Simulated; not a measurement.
## Mn started on a Ti site in cubic perovskite SrTiO3, 40 atoms, charge −2

All numbers come from an electronic-structure code (PAW, plane waves, no spin–orbit coupling) at the single k point (¼, ¼, ¼) without its symmetry partners. The atoms were relaxed with PBEsol in a fixed cell; other functionals are single points on those atoms unless said otherwise. The valence top and gap of the host come from its small cell on a dense mesh, with the band extrema sought between the mesh points, lined up by the mean potential, PBEsol gap 1.85 eV, r²SCAN gap 2.29 eV. The charge correction uses an assumed dielectric constant of 300.

Relaxed structure:

```
Sr Mn Ti O
1.0
     7.78282    0.00000    0.00000
     0.00000    7.78282    0.00000
     0.00000    0.00000    7.78282
Sr Mn Ti O
8 1 7 24
Cartesian
  0.0599 0.0699 0.0397
  0.0761 0.0378 3.8354
  0.0125 3.8834 0.0062
  0.0545 3.8355 3.8053
  3.8425 0.0518 0.0787
  3.8843 0.0036 3.8773
  3.8214 3.8497 0.0485
  3.8383 3.8178 3.8431
  1.9491 1.9441 1.9423
  1.9494 1.9439 5.8335
  1.9489 5.8353 1.9423
  1.9459 5.8349 5.8333
  5.8405 1.9437 1.9421
  5.8408 1.9413 5.8333
  5.8412 5.8357 1.9384
  5.8366 5.8328 5.8308
  1.9816 1.9694 0.0044
  1.9165 1.9191 3.8800
  1.7542 5.8028 7.7718
  2.1461 5.8681 3.8962
  5.8101 1.7611 7.7725
  5.8708 2.1287 3.8958
  6.0462 6.0117 7.7780
  5.6371 5.6608 3.8927
  0.0111 1.9110 1.9119
  7.7805 2.1397 5.8716
  7.7784 5.8653 2.1405
  0.0003 5.6300 5.6447
  3.8870 1.9771 1.9728
  3.9013 1.7496 5.7958
  3.9038 5.8056 1.7462
  3.9007 6.0421 6.0245
  1.9809 0.0028 1.9189
  1.7504 7.7739 5.8537
  1.9177 3.8852 1.9659
  2.1499 3.8976 5.8135
  5.8001 7.7763 2.1239
  6.0310 7.7805 5.6449
  5.8813 3.8954 1.7628
  5.6521 3.8923 6.0250
```

Chemical potentials μ are those of reference phases of the elements at zero temperature by the same functional (the usual solids, diamond for C, grey Sn, and the molecules H2, N2, O2, F2, Cl2, Br2 and S8).

```tsv
functional	E(defect) − E(host) − Σ nμ + q·E_VBM (eV)	monopole (eV)	alignment (eV)	formation energy at E_F = VBM (eV)	moment (μB)	wall time, shared host
PBEsol	8.50	0.03	-0.62	7.91	1.0 (absolute 2.9)	16 s on NVIDIA GB200 (relaxation)
r²SCAN	8.98	0.03	-0.62	8.39	1.0 (absolute 3.4)	14 s on NVIDIA GB200
```

Task: How does the monopole term follow by hand for this cubic cell?

Result: q²·α·e²/(4πε₀)/(2εL) with the Madelung constant α = 2.837 and e²/4πε₀ = 14.40 eV·Å: 4 × 2.837 × 14.40 / (2 × 300 × 7.783) = 0.03 eV.

r²SCAN one-electron levels near the gap (the ten most localised at most), from the host's valence top, not corrected for the charge's images:

| level (eV) | spin | filling | atoms sharing it | element of the atom with most weight |
| --- | --- | --- | --- | --- |
| 0.02 | up | 1.00 | 2.6 | Mn |
| 0.36 | up | 1.00 | 2.2 | Mn |
| 0.67 | up | 1.00 | 2.1 | Mn |
| 2.31 | down | 1.00 | 4.0 | Mn |
| 2.39 | down | 1.00 | 8.5 | Mn |

The charge may sit partly in a band of the host, at the cell's one k point and not at the band edge; then the formation energy is too high and the charge correction doesn't apply as it stands.

All elements are taken at their own reference at once; growth conditions shift these energies, within the limits that competing phases set.

The ideal cubic host may itself distort, and that gain is in these energies.

One k point and a cell of this size can leave errors of several tenths of an eV in such numbers.
